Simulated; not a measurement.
# Which form of Tb2Se3 under pressure?

The calculation used DFT PBE, scalar-relativistic, plane waves, PAW, and for the lanthanide a 4f-in-core norm-conserving potential. Cutoff 690 eV, Γ-centred meshes of about 0.25 Å⁻¹ or finer for metals and 0.3 Å⁻¹ for insulators (2π included), Gaussian smearing. No spin polarisation.

These are static total energies at zero pressure. A is the lowest cell of a structure search over trial cells, no proven ground state; the others are further forms relaxed alike. Coordination counts Se atoms around Tb (those within 1.25 times the shortest such distance or 1.15 times the sum of covalent radii, 1.27 where that leaves under three; a plus sign parts nearer from farther groups).

```
form                          structure                       conventional cell  coordination  V (Å³/atom)  E over A (meV/atom)
   A                               Immm  a = 4.106 Å, b = 5.703 Å, c = 12.847 Å          Tb 6        30.08                    0
   B  La2O3 (A sesquioxide) type, P-3m1                a = 4.544 Å, c = 7.604 Å        Tb 3+4        27.20                  126
   C                             P6/mmm                a = 7.502 Å, c = 3.758 Å          Tb 6        36.64                  128
   D                              P-4m2                a = 3.990 Å, c = 8.121 Å          Tb 7        25.85                   25
```

Problem. Which form overtakes A first under pressure, and at about what pressure, if compression is neglected?

Solution. With H = E + PV and fixed volumes, the enthalpies cross at P = ΔE/(V_A − V), and 1 eV/Å³ = 160.2 GPa. For B: 0.126 eV / 2.88 Å³ = 7.0 GPa. For D: 0.025 eV / 4.23 Å³ = 0.9 GPa. D comes first. C is not clearly denser than A, so pressure doesn't help it. The more open form is usually the softer one, so ΔV shrinks under load and the true crossing tends to lie higher; other dense phases may step in before it.

With atoms moved at random, A came back. B, C and D had no clear such test and can be saddle points. Some structure types and database cells were kept out of the candidates from the start, so a known form may be missing.

The lanthanide is trivalent by construction, without f bands, f moments or other valences.

Timing: 4 of the runs behind this (PBE cell relaxation; inputs of 5 atoms) took 49 s to 4.3 min of wall time each, on one thread of Intel Xeon 6975P-C (Granite Rapids). Launch command: `dft run input.yaml --threads 1 --pin off --max-ram 2816MiB --backend cpu --events-out ev --progress --plain --runs-dir out`. The hosts were shared with other jobs. The program was a development build.
